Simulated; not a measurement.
Computed with an electronic-structure code, DFT PBE, scalar-relativistic, plane waves, PAW. Settings: cutoff 420 eV, Γ-centred meshes spaced at most about 0.3 Å⁻¹, and about 0.25 Å⁻¹ or finer for metals (2π included), Gaussian smearing. No spin polarisation.

All energies are static (0 K, no zero-point motion).

Task: Order these relaxed structures of AlIn2As2P by energy, lowest first, with the energy over the lowest of them.
A.

```xyz
6
Lattice="5.0725 0.0000 0.0000 0.0000 5.0725 0.0000 0.0000 0.0000 5.7407" Properties=species:S:1:pos:R:3 pbc="T T T"
Al    0.0000    0.0000    2.8703
In    2.5363    2.5363    1.4877
In    2.5363    2.5363    4.2530
P     0.0000    0.0000    0.0000
As    0.0000    2.5363    0.0000
As    2.5363    0.0000    0.0000
```

B.

```xyz
6
Lattice="5.2737 0.0000 0.0000 -2.6368 4.5671 0.0000 0.0000 0.0000 9.3661" Properties=species:S:1:pos:R:3 pbc="T T T"
Al    0.0000    0.0000    4.6830
In    0.0000    3.0447    4.6830
In    2.6368    1.5224    4.6830
P     0.0000    0.0000    0.0000
As    0.0000    0.0000    2.1769
As    0.0000    0.0000    7.1892
```

C.

```xyz
6
Lattice="4.5546 0.0000 0.0000 0.0000 4.5546 0.0000 0.0000 0.0000 9.1361" Properties=species:S:1:pos:R:3 pbc="T T T"
Al    0.0000    0.0000    7.1550
In    2.2773    2.2773    1.7894
In    0.0000    0.0000    1.0014
P     0.0000    0.0000    4.7527
As    2.2773    0.0000    3.7771
As    0.0000    2.2773    3.7771
```

D.

```xyz
6
Lattice="4.5843 0.0000 0.0000 0.0000 4.5843 0.0000 0.0000 0.0000 8.7690" Properties=species:S:1:pos:R:3 pbc="T T T"
Al    2.2921    2.2921    4.3845
In    2.2921    2.2921    1.4638
In    2.2921    2.2921    7.3052
P     0.0000    0.0000    0.0000
As    0.0000    2.2921    4.3845
As    2.2921    0.0000    4.3845
```

Result: A (0 meV/atom), C (154 meV/atom), B (283 meV/atom), D (441 meV/atom). Forms: A P4/mmm; C P4mm; B P6/mmm; D P4/mmm. All come from invented guesses. The lowest form computed isn't among them: it has space group P6/mmm (No. 191), 21.0 Å³/atom and lies 199 meV/atom below the best shown. Even the lowest of the cells shown lies +0.31 eV/atom against the elements.

Cells relaxed within their symmetry can be saddle points. Some structure types and database cells were kept out of the candidates from the start, so a known form may be missing.
